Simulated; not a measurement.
# Phonons of NaFeO2-type RbScS₂

The computed numbers are results of PBEsol, scalar-relativistic (no spin polarisation) in a plane-wave PAW code at 420 eV, Gaussian smearing of 0.05 eV; PAW files: the program's generated set soft_2.

```
Rb Sc S
1.0
     1.90337    1.09891    7.48752
    -1.90337    1.09891    7.48752
     0.00000   -2.19782    7.48752
Rb Sc S
1 1 2
Direct
  0.50000 0.50000 0.50000
  0.00000 0.00000 0.00000
  0.27177 0.27177 0.27177
  0.72823 0.72823 0.72823
```

The start was a prototype's sites filled with these elements; the Crystallography Open Database holds the compound in this structure.

Force constants come from finite displacements in a 2×2×2 supercell (the unit cell's 8×8×8 k-mesh, folded to it); the long-range dipole term is included. Points in reciprocal vectors of this cell: Γ = (0.000, 0.000, 0.000), T = (0.500, 0.500, 0.500), H2 = (0.819, 0.181, 0.500), H0 = (0.500, -0.181, 0.181), L = (0.500, 0.000, 0.000), S0 = (0.341, -0.341, 0.000), S2 = (0.659, 0.000, 0.341), F = (0.500, 0.000, 0.500).

Problem. Is the structure dynamically stable along this path, and where does the spectrum end?

Solution. Yes: no branch is imaginary beyond numerical noise. The highest frequency is 362 cm⁻¹, at Γ. Points that don't fit the supercell are interpolated. At Γ the polar modes depend on the direction of approach; the table gives the limit along the path's first leg.

Frequencies at the named points (cm⁻¹, imaginary ones negative):
| point | ω (cm⁻¹) |
| --- | --- |
| Γ | 0 0 0 88 88 171 213 213 213 213 289 362 |
| T | 61 61 63 63 113 115 213 213 213 213 294 361 |
| H2 | 83 87 87 137 183 186 221 225 236 248 265 270 |
| H0 | 83 87 87 137 183 186 221 225 236 248 265 270 |
| L | 69 89 100 135 144 198 206 215 224 248 281 305 |
| S0 | 84 86 88 137 183 185 223 225 236 246 266 269 |
| S2 | 84 86 88 137 183 185 223 225 236 246 266 269 |
| F | 68 81 96 136 146 200 205 216 224 248 282 300 |

Problem. What does the harmonic approximation give for the vibrational free energy, entropy and heat capacity?

Solution. Zero-point energy 33.8 meV/atom.
```
T (K)  F_vib (meV/atom)  S (J/K per mole of atoms)  C_V (J/K per mole of atoms)
  100              29.8                       10.5                         14.7
  200              12.0                       23.2                         21.3
  300             -16.9                       32.2                         23.2
  400             -54.0                       39.0                         23.9
  500             -97.3                       44.4                         24.3
  600            -145.7                       48.8                         24.5
  700            -198.4                       52.6                         24.6
  800            -254.7                       55.9                         24.7
  900            -314.1                       58.8                         24.7
 1000            -376.5                       61.4                         24.8
```

The highest mode, 362 cm⁻¹, is worth 520 K. At 300 K the heat capacity has reached 93 % of the classical limit 3R = 24.9 J/K per mole of atoms.

Run time: 6.1 min on 4 threads of Arm Neoverse V2, on a shared host, peak memory 4.4 GiB.

